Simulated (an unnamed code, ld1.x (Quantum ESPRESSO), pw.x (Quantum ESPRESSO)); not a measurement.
From atom to crystal: PAW potential for vanadium (V)

* Element: vanadium (V)
* Generator: ld1.x (Quantum ESPRESSO) 7.5
* Type: PAW
* Functional: PBE
* Relativity: scalar-relativistic
* Frozen core: [Ne] 3s2
* Valence charge: 11
* Reference configuration: 3p6 3d3.5 4s1.5 4p0
* Partial waves: 4s (bound): rcut 2.00, rcutus 2.70 bohr; 4s channel at 2.95 Ry: rcut 2.00, rcutus 2.70 bohr; 3p (bound): rcut 1.40, rcutus 1.75 bohr; 4p (bound, empty): rcut 1.40, rcutus 1.75 bohr; 3d (bound): rcut 1.25, rcutus 1.60 bohr; 3d channel at 0.3 Ry: rcut 1.25, rcutus 1.60 bohr
* Local potential: all-electron potential smoothed inside 2.30 bohr (lloc = -1)
* Core correction: Bessel-smoothed model core inside 1.50 bohr
* Augmentation charge: BESSEL, radius 1.00 bohr

Crystal test: bcc V in pw.x 7.5, no spin, 15³ k-points, Fermi–Dirac smearing 0.01 Ry, cutoffs 85/680 Ry. The reference is all-electron LAPW (unnamed code) with the same functional, mesh and smearing; V0 and B0 come from Birch–Murnaghan fits to the pressures at five volumes. Errors are pseudo minus all-electron; Δ is the rms difference of the E(V) curves that follow from these fits, minima aligned, over ±6 % about the mean V0. Mesh and smearing are coarse, so the numbers serve the comparison and aren't converged zero-temperature values; the lattice is a test structure that the element need not adopt.

All-electron: a0 = 3.000 Å (V0 = 13.50 Å³/atom), B0 = 179.4 GPa.

**Question.** How far does the potential miss the all-electron equation of state?

**Answer.** mean pressure error (GPa): +0.41; a0 (Å): 3.002; a0 error (%): +0.07; B0 error (%): +0.8; Δ (meV/atom): 1.1. The largest radius (2.70 bohr) exceeds half the bond length (2.45 bohr), so the spheres overlap, which is one possible source of error among others. Atomic configuration tests: 1 of 7 tests not solved or not reliable.

| V (Å³/atom) | P all-electron (GPa) | P pseudo (GPa) |
| --- | --- | --- |
| 12.758 | 11.27 | 11.86 |
| 13.093 | 5.78 | 6.26 |
| 13.429 | 0.92 | 1.31 |
| 13.765 | -3.39 | -3.07 |
| 14.100 | -7.21 | -6.94 |

**Question.** At the middle volume, how do free energy and pressure move when the wave cutoff is lowered (ecutrho held at 680 Ry)?

**Answer.**

| cutoff (Ry) | shift of F (meV/atom) | shift of P (GPa) |
| --- | --- | --- |
| 38 | +170.7 | -13.57 |
| 51 | +31.5 | -0.11 |
| 68 | +4.2 | -0.47 |

The run at the middle volume (120 k-points, 13 iterations) took about 31 s on one core of a shared host (Intel(R) Xeon(R) Platinum 8488C, 192 threads, 744 GiB, load 57).
